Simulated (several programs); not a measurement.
**Many methods on one cell: MoTe2 (bilayer, stacking A'B)**

A MoTe2 bilayer, stacking A'B, relaxed with r2SCAN+rVV10 in the unnamed code, was computed with several methods. The sheet's in-plane cell has a = 3.543 Å, b = 3.543 Å (γ = 120.0°), and its outermost atoms lie 10.85 Å apart along the normal. Mo has 6 Te at 2.72 Å; Te has 3 Mo at 2.72 Å. These are computed values for a spin-unpolarised cell that may be hypothetical; none is a measurement.

```cif
data_structure
_symmetry_space_group_name_H-M 'P 1'
_symmetry_Int_Tables_number 1
_cell_length_a 3.5427
_cell_length_b 3.5427
_cell_length_c 45.5344
_cell_angle_alpha 90.000
_cell_angle_beta 90.000
_cell_angle_gamma 120.000
_cell_volume 494.93
loop_
_atom_site_label
_atom_site_type_symbol
_atom_site_fract_x
_atom_site_fract_y
_atom_site_fract_z
_atom_site_occupancy
Mo1 Mo 0.33333 0.66667 0.22767 1
Te1 Te 0.66667 0.33333 0.26705 1
Te2 Te 0.66667 0.33333 0.18828 1
Mo2 Mo 0.33333 0.66667 0.38725 1
Te3 Te 0.00000 0.00000 0.42664 1
Te4 Te 0.00000 0.00000 0.34787 1
```
Two periodic directions, a and b.

Gaps and times are for a single point on this cell. Times are rough, from shared hosts (AMD EPYC 9R45 96-Core Processor; Arm Neoverse V2), and each method has its own mesh and cell size. PM6 (MOPAC), PM7 (MOPAC), GFN1-xTB (tblite), GFN2-xTB (tblite) treat a cluster of cells at its zone centre, which samples few k points: where these miss a band edge, the gap comes out too large for that reason alone. Gaps from k meshes are read at a limited set of points (mesh, symmetry points, PBE's band edges), so each method's own least gap may be somewhat smaller. xTB and the PM methods were fitted mostly to molecules, and can miss a solid's gap by electronvolts. Times of the plane-wave rungs are withheld (a dash), since they come from other jobs, hosts and meshes; the meshes of hybrids and Hartree-Fock don't converge their gaps to the digits shown. d marks a direct gap, i an indirect one (no mark: not told apart), a dash a value that wasn't computed or didn't pass its checks.

```csv
method,kind,gap (eV),atoms computed,processor time
GFN1-xTB (tblite),tight binding,0.81,cluster,–
GFN2-xTB (tblite),tight binding,0.74,cluster,–
PM7 (MOPAC),semi-empirical,3.50,cluster,–
"light PBE (260 eV, its own mesh)",light plane-wave,1.06 d,6,9.2 s
LDA,semilocal,1.07 d,6,–
PM6 (MOPAC),semi-empirical,3.60,cluster,–
PBE,semilocal,1.07 d,6,–
r2SCAN,semilocal,1.15 d,6,–
PBE+SOC,semilocal,0.94 d,6,–
LC-ωPBE,hybrid,5.19 d,6,–
HSE06,hybrid,1.49 d,6,–
PBE0,hybrid,2.14 d,6,–
```

Against HSE06 (1.49 eV) the nearest gap at the points sampled is that of r2SCAN (-0.34 eV) and the farthest that of LC-ωPBE (+3.70 eV). HSE06 is only a yardstick of convenience, and nearness to it can be luck.

Runs without a result: GLLB-SC (GPAW) (single point, out of time).

Only the rows marked +SOC include spin-orbit coupling.
